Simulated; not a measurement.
## Structure search for In2WSe3

Method: DFT PBE, scalar-relativistic, plane waves, PAW. Settings: cutoff 420 eV, Γ-centred meshes spaced at most about 0.3 Å⁻¹, and about 0.25 Å⁻¹ or finer for metals (2π included), Gaussian smearing. Spin is collinear in cells that carry moments; the others ran without spin or lost their moments.

Energies over the elements count from the elements' standard structures at the same level, with no fitted energy shifts.

These are static total energies at zero pressure. Only the structures computed here compete, so a lower one can exist. No dispersion correction is applied, so the spacing and binding between layers, chains or molecules are poorly described (P-6m2), and this can change margins and order among such cells. Spin–orbit coupling, which can matter for W, is left out. Kohn–Sham gaps at this level usually fall short of measured ones. The reference form of Se is held partly by dispersion forces, which this level lacks. The magnetic state reached may not be the lowest.

Invented guesses were relaxed alike, and ends that match in structure, energy and magnetic state were merged. ΔE counts from the first row. Coordination counts Se atoms around In and W (those within 1.25 times the shortest such distance or 1.15 times the sum of covalent radii; a plus sign parts nearer from farther groups; the shortest distance is added where it is long for a bond; a slash parts the counts of unlike sites). The ends were matched against large subsets of the Crystallography Open Database and the Materials Project, so a missing match doesn't prove that a structure is unreported.

| # | reached from | type and space group | atoms | Å³/atom | coordination | ΔE (meV/atom) | gap on mesh (eV) | moments | in databases |
| --- | --- | --- | --- | --- | --- | --- | --- | --- | --- |
| 1 | a cell proposed by chemical analogy | P-6m2 (No. 187) | 6 | 27.1 | In 3, W 6 | 0 | 0.00 | none | no match |
| 2 | a cell proposed by chemical analogy | P6_3/mcm (No. 193) | 12 | 26.3 | In 6 from 3.2 Å, W 6 | 102 | 0.00 | parallel, 0.9 μB | no match |
| 3 | Fe2AsS3 type (Pm) | Pm (No. 6) | 6 | 26.7 | In 1+1/2+1, W 3 | 157 | 0.21 | none | no match |

The lowest: Space group P-6m2 (No. 187), hexagonal, a = 3.480 Å, c = 15.471 Å. In has 3 Se at 2.88 Å; around W lie 6 Se at 2.58 Å; Se on a site of symmetry 3m is surrounded by 3 W at 2.58 Å; around Se on a site of symmetry -6m2 lie 6 In at 2.88 Å and 6 Se at 3.48 Å. Its energy over the elements is −0.28 eV/atom. Whether it is stable depends on the other phases of the system, which aren't compared here. An observed structure of this formula, if there is one, may be missing.

```cif
data_structure
_symmetry_space_group_name_H-M 'P 1'
_symmetry_Int_Tables_number 1
_cell_length_a 3.4805
_cell_length_b 3.4805
_cell_length_c 15.4713
_cell_angle_alpha 90.000
_cell_angle_beta 90.000
_cell_angle_gamma 120.000
_cell_volume 162.31
loop_
_atom_site_label
_atom_site_type_symbol
_atom_site_fract_x
_atom_site_fract_y
_atom_site_fract_z
_atom_site_occupancy
In1 In 0.66667 0.33333 0.63365 1
In2 In 0.66667 0.33333 0.36635 1
W1 W 0.00000 0.00000 0.00000 1
Se1 Se 0.33333 0.66667 0.89512 1
Se2 Se 0.33333 0.66667 0.10488 1
Se3 Se 0.00000 0.00000 0.50000 1
```

The second: Space group P6_3/mcm (No. 193), hexagonal, a = 7.646 Å, c = 6.232 Å. Around In lie 2 In at 3.12 Å and 6 Se at 3.22 Å; Se is surrounded by 2 W at 2.59 Å and 4 In at 3.22 Å; around W lie 6 Se at 2.59 Å and 2 W at 3.12 Å. Counting Se atoms around In and W, the first has In 3, W 6 and the second has In 6 from 3.2 Å, W 6. Cells relaxed within their symmetry can be saddle points.

```xyz
12
Lattice="7.6464 0.0000 0.0000 -3.8232 6.6220 0.0000 0.0000 0.0000 6.2325" Properties=species:S:1:pos:R:3 pbc="T T T"
In    0.0000    4.4146    0.0000
In    0.0000    4.4146    3.1162
In    3.8232    2.2073    3.1162
In    3.8232    2.2073    0.0000
Se    5.5762    0.0000    4.6744
Se   -1.0351    1.7929    1.5581
Se    2.0702    0.0000    1.5581
Se    2.7881    4.8291    1.5581
Se    1.0351    1.7929    4.6744
Se   -2.7881    4.8291    4.6744
W     0.0000    0.0000    0.0000
W     0.0000    0.0000    3.1162
```

Some candidate types were left out of the draw beforehand, so a known form may be missing.
